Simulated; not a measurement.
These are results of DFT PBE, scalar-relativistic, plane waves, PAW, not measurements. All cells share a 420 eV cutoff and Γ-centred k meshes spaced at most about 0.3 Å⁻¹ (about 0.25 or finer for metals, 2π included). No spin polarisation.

Temperature and zero-point effects are left out.

Two forms of Nb₂PdS₅ were relaxed alike.

A.

```yaml
crystal:
  lattice:
    - [1.73872, -6.87898, 0.00000]
    - [1.73872, 6.87898, 0.00000]
    - [0.00000, 0.00000, 15.49016]
  atoms:
    - { symbol: Nb, position: [0.78512, 0.21488, 0.60707] }
    - { symbol: Nb, position: [0.78512, 0.21488, 0.89293] }
    - { symbol: Nb, position: [0.21488, 0.78512, 0.39293] }
    - { symbol: Nb, position: [0.21488, 0.78512, 0.10707] }
    - { symbol: Pd, position: [0.32151, 0.67849, 0.75000] }
    - { symbol: Pd, position: [0.67849, 0.32151, 0.25000] }
    - { symbol: S, position: [0.41182, 0.58818, 0.88178] }
    - { symbol: S, position: [0.41182, 0.58818, 0.61822] }
    - { symbol: S, position: [0.70077, 0.29923, 0.75000] }
    - { symbol: S, position: [0.16777, 0.83223, 0.55436] }
    - { symbol: S, position: [0.16777, 0.83223, 0.94564] }
    - { symbol: S, position: [0.58818, 0.41182, 0.11822] }
    - { symbol: S, position: [0.58818, 0.41182, 0.38178] }
    - { symbol: S, position: [0.29923, 0.70077, 0.25000] }
    - { symbol: S, position: [0.83223, 0.16777, 0.44564] }
    - { symbol: S, position: [0.83223, 0.16777, 0.05436] }
```

B.

```yaml
crystal:
  lattice:
    - [6.27945, -1.65189, 0.00000]
    - [6.27945, 1.65189, 0.00000]
    - [-4.76860, 0.00000, 15.01633]
  atoms:
    - { symbol: Nb, position: [0.43051, 0.43051, 0.81817] }
    - { symbol: Nb, position: [0.56949, 0.56949, 0.18183] }
    - { symbol: Nb, position: [0.85516, 0.85516, 0.62428] }
    - { symbol: Nb, position: [0.14484, 0.14484, 0.37572] }
    - { symbol: Pd, position: [0.00000, 0.00000, 0.50000] }
    - { symbol: Pd, position: [0.00000, 0.00000, 0.00000] }
    - { symbol: S, position: [0.35328, 0.35328, 0.49642] }
    - { symbol: S, position: [0.64672, 0.64672, 0.50358] }
    - { symbol: S, position: [0.16908, 0.16908, 0.11657] }
    - { symbol: S, position: [0.83092, 0.83092, 0.88343] }
    - { symbol: S, position: [0.92074, 0.92074, 0.11729] }
    - { symbol: S, position: [0.07926, 0.07926, 0.88270] }
    - { symbol: S, position: [0.74327, 0.74327, 0.30830] }
    - { symbol: S, position: [0.25673, 0.25673, 0.69170] }
    - { symbol: S, position: [0.50574, 0.50574, 0.69048] }
    - { symbol: S, position: [0.49427, 0.49427, 0.30952] }
```

Task: Which is lower in energy, and by how much?

Result: B is lower, by 74 meV/atom. A has space group Cmcm (No. 63), 23.2 Å³/atom and no gap on its mesh; B has space group C2/m (No. 12), 19.5 Å³/atom and no gap. Counting S atoms around Nb and Pd (those within 1.25 times the shortest such distance or 1.15 times the sum of covalent radii, 1.27 where that leaves under three; a slash parts the counts of unlike sites), A has Nb 6, Pd 4 and B has Nb 6/7, Pd 4. In A, Nb has 6 S at 2.47–2.58 Å and 2 Pd at 2.86 Å; around Pd lie 4 S at 2.39–2.40 Å and 4 Nb at 2.86 Å; S on a site of symmetry m is surrounded by 1 Pd at 2.39 Å and 2 Nb at 2.47 Å; 2 more sites not described. In B, Nb on its first site has 6 S at 2.47–2.48 Å and 2 Pd at 3.19 Å; around Pd on its first site lie 4 S at 2.46 Å and 2 Nb at 3.05 Å; S on its first site is surrounded by 2 Pd at 2.46 Å and 3 Nb at 2.60–2.73 Å; 6 more sites not described. Origin: A, invented; B, reached from a Materials Project cell, among other starts.

No dispersion correction is applied, so the spacing and binding between layers, chains or molecules are poorly described (Cmcm), and this can change margins and order among such cells. Cells relaxed within their symmetry can be saddle points.
